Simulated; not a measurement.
## Li2Se (antifluorite): gap against strain (epitaxial in the plane normal to [111])

Li2Se (antifluorite), relaxed with r2SCAN in a plane-wave code, then strained (epitaxial in the plane normal to [111]; changes of length per length, axes as in the cell below) with the atoms relaxed again within the symmetry that is left. The symmetry is Fm-3m (No. 225, cubic); conventional cell a = 5.987 Å, 17.88 Å³ an atom. Se has 8 Li at 2.59 Å; Li has 4 Se at 2.59 Å. (Simulation; spin polarisation is off.)

```xyz
3
Lattice="0.0000 2.9935 2.9935 2.9935 0.0000 2.9935 2.9935 2.9935 0.0000" Properties=species:S:1:pos:R:3 pbc="T T T"
Se    0.0000    0.0000    0.0000
Li    1.4968    1.4968    1.4968
Li    4.4903    4.4903    4.4903
```

Gaps are the least over each mesh (PBE 8×8×8, r2SCAN 8×8×8, HSE06 6×6×6 when unstrained) and the special points, which keep their unstrained names; stress is the change from the unstrained cell, compression positive.

```
strain (%)  free normal strain (%)  gap, PBE (eV)  gap, r2SCAN (eV)  gap, HSE06 (eV)  edges, HSE06  in-plane stress, r2SCAN (GPa)  energy rise, r2SCAN (meV/atom)
     -4.17                   +1.73          2.795             3.299            3.636         Γ → X                          +4.23                            17.9
      -1.0                   +0.38          2.939             3.443            3.781         Γ → X                          +0.89                             0.9
       0.0                    0.00          2.974             3.478            3.816         Γ → X                           0.00                             0.0
     +4.41                   -1.76          2.888             3.379            3.727         Γ → X                          -3.02                            16.5
```

Between zero and the nearest strains the slope of the HSE06 gap against strain is +0.035 eV per percent for negative and -0.020 for positive strain; it falls either way, as happens when edge states split or other valleys take over.

The runs are scalar-relativistic, without spin-orbit coupling.

The meshes of the hybrids are coarse, so their gaps aren't converged to the digits shown.

Wall-clock times with 3 atoms in the input: PBE single point (4 runs), 0.61 to 6.2 s each; r2SCAN single point (4 runs), 1.3 to 13 s each; HSE06 single point (4 runs), 22 s to 4.5 min each. They ran on 2 to 4 threads of Arm Neoverse V1 or Arm Neoverse V2 (where recorded). The times give a sense of scale, and aren't a controlled comparison. Some hosts were shared, so the times are rough. The program was a development build.
